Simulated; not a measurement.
Level of theory: DFT PBE, scalar-relativistic, plane waves, PAW. Each cell gets a short relaxation within its symmetry: 420 eV, a coarse mesh through Γ, smearing of 0.2 eV, at most 16 steps to 0.08 eV/Å and 0.8 GPa. No spin polarisation. Energies are free energies per atom, good to about 0.1 eV/atom between metallic cells, end volumes are rough, and groups of ends are read at 0.1 Å.

Two trial cells of Bi6Te, not yet relaxed:

A.

```xyz
7
Lattice="0.0000 5.0745 5.0745 5.0745 0.0000 5.0745 5.0745 5.0745 0.0000" Properties=species:S:1:pos:R:3 pbc="T T T"
Bi    2.9624    5.0745    5.0745
Bi    7.1865    5.0745    5.0745
Bi    5.0745    2.9624    5.0745
Bi    5.0745    7.1865    5.0745
Bi    5.0745    5.0745    2.9624
Bi    5.0745    5.0745    7.1865
Te    0.0000    0.0000    0.0000
```

B.

```xyz
7
Lattice="0.0000 4.7360 4.7360 4.7360 0.0000 4.7360 4.7360 4.7360 0.0000" Properties=species:S:1:pos:R:3 pbc="T T T"
Bi    0.4256    2.3680    2.3680
Bi    4.3105    2.3680    2.3680
Bi    2.3680    0.4256    2.3680
Bi    2.3680    4.3105    2.3680
Bi    2.3680    2.3680    0.4256
Bi    2.3680    2.3680    4.3105
Te    0.0000    0.0000    0.0000
```

Question: Which is lower as given, and which after relaxing?

Answer: As given, A is lower by 0.46 eV/atom. Relaxed, B is lower by 0.23 eV/atom, so the order turns round. A goes from Fm-3m at 37.3 Å³/atom to Fm-3m at 49.1 Å³/atom and gains 0.39 eV/atom. B goes from F-43m at 30.4 Å³/atom to Fm-3m at 32.7 Å³/atom and gains 1.08 eV/atom. The closest pair in A goes from Bi–Te at 2.96 Å to Bi–Te at 3.26 Å. The closest pair in B goes from Bi–Bi at 2.75 Å to Bi–Bi at 3.42 Å. At the end: counting Bi atoms around Te (those within 1.25 times the shortest such distance or 1.15 times the sum of covalent radii, 1.27 where that leaves under three; the shortest distance is added where it exceeds 1.18 times the sum of covalent radii), A has Te 6 and B has Te 12 from 3.4 Å.

These runs have no spin–orbit coupling, which can matter for Bi and Te.

Of two of the runs behind this (PBE cell relaxation; inputs of 7 atoms), the shorter needed 13 s of wall time and the longer 15 s, on one thread of AMD EPYC 9R45 (Zen 5). Launch command: `dft run input.yaml --threads 1 --pin off --max-ram 2560MiB --backend cpu --events-out ev --progress --plain --runs-dir out`. The hosts were shared, and the program was a development build.
